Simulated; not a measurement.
Here is an unrelaxed guess for FeCo₃.

```cif
data_structure
_symmetry_space_group_name_H-M 'P 1'
_symmetry_Int_Tables_number 1
_cell_length_a 2.4750
_cell_length_b 2.4750
_cell_length_c 8.0522
_cell_angle_alpha 90.000
_cell_angle_beta 90.000
_cell_angle_gamma 120.000
_cell_volume 42.72
loop_
_atom_site_label
_atom_site_type_symbol
_atom_site_fract_x
_atom_site_fract_y
_atom_site_fract_z
_atom_site_occupancy
Fe1 Fe 0.66667 0.33333 0.00000 1
Co1 Co 0.33333 0.66667 0.75000 1
Co2 Co 0.33333 0.66667 0.25000 1
Co3 Co 0.66667 0.33333 0.50000 1
```

All numbers below come from an electronic-structure code, DFT PBE, scalar-relativistic, plane waves, PAW. Plane waves to 420 eV, a k mesh through Γ of 6×6×2 on the computed 4-atom cell and Gaussian smearing (0.10 eV); collinear spin from starting moments 4.0 3.0 3.0 3.0 μB.

The zero of energy is the elements' standard structures at the same level; no fitted shifts are applied.

Q: Estimate its pressure, forces and energy as it stands.

A: The pressure is 6.9 GPa (the mean over three directions, positive in compression), the largest force is 0.48 eV/Å, and the energy is +0.05 eV/atom against the elements. The shortest distance is 2.47 Å.

Q: Is it a good guess?

A: A good one: relaxing gains under 0.1 eV/atom (the start's value is from the coarse mesh, so the gain is rough) in 9 ionic steps and ends at +0.05 eV/atom on the finer mesh. The symmetry stays P-6m2 (No. 187). The volume per atom grows by 3.8 %, from 10.7 to 11.1 Å³. The shortest distance goes from 2.47 Å (Fe–Co and Co–Co) to 2.47 Å (Co–Co). Conventional cell: a = 2.496 Å, c = 8.217 Å. Fe is surrounded by 6 Fe at 2.50 Å and 6 Co at 2.55 Å; Co on a site of symmetry 3m is surrounded by 9 Co at 2.47–2.50 Å and 3 Fe at 2.55 Å; Co on a site of symmetry -6m2 has 12 Co at 2.47–2.50 Å.

The last run used collinear spin, a 24×24×6 mesh (in the run's order of axes) for its 4-atom cell and Gaussian smearing of 0.10 eV. Another magnetic order may lie lower. The relaxation can't lower the symmetry of the start, and the grade says only how near the guess is to its own end. A later test with randomly moved atoms came back to the same energy, though modes that don't fit the test's cell weren't probed.

Wall time of the runs with 4 atoms in the input, where recorded: PBE single point, 1.5 s; PBE cell relaxation (2 runs), 5.5 s to 1.7 min each. They ran on 4 threads of Intel Xeon 6975P-C (Granite Rapids). Launch command: `dft run input.yaml --threads 4 --pin off --max-ram 8192MiB --backend cpu --events-out ev --progress --plain --runs-dir out`. Each time covers all that its run computed. The hosts were shared with other jobs. The program was a development build.
